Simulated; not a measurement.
Computed with an electronic-structure code, DFT PBE, scalar-relativistic, plane waves, PAW. Settings: cutoff 420 eV, Γ-centred meshes spaced at most about 0.3 Å⁻¹, and about 0.25 Å⁻¹ or finer for metals (2π included), Gaussian smearing. No spin polarisation.

Energies over the elements count from the elements' standard structures at the same level (O₂ as a molecule), with no fitted energy shifts.

Temperature and zero-point effects are left out. Larger cells and other orderings weren't all tried, so the list isn't exhaustive. The cell is a metal run without spin; a magnetic state may lie lower.

A search for Sc3NbO2 gave 4 distinct relaxed structures. Coordination counts O atoms around Nb and Sc (those within 1.25 times the shortest such distance or 1.15 times the sum of covalent radii; the shortest distance is added where it is long for a bond; a slash parts the counts of unlike sites). Cells relaxed within their symmetry can be saddle points.

Q: Which structure of Sc3NbO2 came out lowest?

A: The one with space group P-3m1 (No. 164), reached from: Li3YBi2 type (P-3m1). It has a = 3.139 Å, c = 10.176 Å, 14.5 Å³/atom, no gap on the mesh. Around Sc on a site of symmetry 3m lie 3 O at 2.29 Å, 3 Nb at 3.03 Å and 9 Sc at 3.14–3.21 Å; Sc on a site of symmetry -3m has 6 O at 2.20 Å and 12 Sc at 3.14–3.21 Å; Nb has 6 Sc at 3.03 Å and 6 Nb at 3.14 Å; O has 6 Sc at 2.20–2.29 Å. Its energy over the elements is −1.91 eV/atom. A negative formation energy is needed for stability but isn't enough: competing phases decide. An observed structure of this formula, if there is one, may be missing.

```xyz
6
Lattice="3.1393 0.0000 0.0000 -1.5696 2.7187 0.0000 0.0000 0.0000 10.1759" Properties=species:S:1:pos:R:3 pbc="T T T"
Sc    1.5696    0.9062    2.4330
Sc    0.0000    1.8125    7.7429
Sc    0.0000    0.0000    5.0879
Nb    0.0000    0.0000    0.0000
O     1.5696    0.9062    6.3359
O     0.0000    1.8125    3.8400
```

Q: How much higher is the P6/mmm structure with 14.9 Å³/atom and coordination Sc 4, Nb 6 from 3.5 Å (reached from: LaNi2Rh3 type (P6/mmm))?

A: 0.35 eV/atom. It has no gap on its mesh.

Q: How much higher is the P6/mmm structure with 33.5 Å³/atom and coordination Sc 2/6 from 3.7 Å, Nb 2 (reached from: random cell)?

A: 1.84 eV/atom. It has no gap on its mesh.

Some candidate types were left out of the draw beforehand, so a known form may be missing.
